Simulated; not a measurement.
# AlAs: a single-point run

Wanted: a converged single-point run for AlAs, and a check of what comes out. The structure is shown as the input types it.

Computed with an electronic-structure code (density functional or hybrid calculation with the settings of its input, plane waves (as first typed), unless a step's input says otherwise).

4 further runs of the same task are left out: 1 for a known fault of the program, 3 that didn't finish.

## Step 1: The starting structure

It takes space group F-43m (No. 216, cubic). Conventional cell: a = 5.678 Å, b = 5.678 Å, c = 5.678 Å, α = 90.00°, β = 90.00°, γ = 90.00°. Around Al (site symmetry -43m) lie 4 As at 2.46 Å. Around As (site symmetry -43m) lie 4 Al at 2.46 Å.

Structure file:

```
CELL_PARAMETERS angstrom
0.00000 2.83892 2.83892
2.83892 0.00000 2.83892
2.83892 2.83892 0.00000
ATOMIC_POSITIONS crystal
Al 0.00000 0.00000 0.00000
As 0.25000 0.25000 0.25000
```

## Step 2: Running it

Input file input.yaml:

```yaml
crystal:
  lattice:
    - [0.0, 2.8389246371, 2.8389246371]
    - [2.8389246371, 0.0, 2.8389246371]
    - [2.8389246371, 2.8389246371, 0.0]
  atoms:
    - { symbol: Al, position: [0.0, 0.0, 0.0] }
    - { symbol: As, position: [0.25, 0.25, 0.25] }
kpoints:
  mp_grid: { grid: [6, 6, 6] }
hamiltonian:
  xc: r2scan
scf:
  occupations: { method: fixed }
  n_extra_bands: 4
  mixing: { beta: 0.005 }
  max_iter: 84
output:
  forces: true
  stress: true
  eigenvalues: true
```

The run is started by

```sh
$ dft run input.yaml --threads 4 --pin off --max-ram 3686MiB --backend cpu --events-out ev --progress --plain --runs-dir out
```

**Question.** How will this run end, and is anything wrong with its input?

The run converged and reported no error. That alone doesn't make the input a sound one.

In the input, scf.mixing.beta is 0.005. The risk: mixing too weak. Here it converged all the same; such a setting changes the road, not the converged state.

To check: delete scf.mixing.beta (the default then holds).

Of two timed runs behind this (inputs of 2 atoms), the shorter needed 3.8 s of wall time and the longer 4.9 s, on 4 threads (processor not recorded). Of these: r2SCAN single point, 4.9 s. The program was a development build.
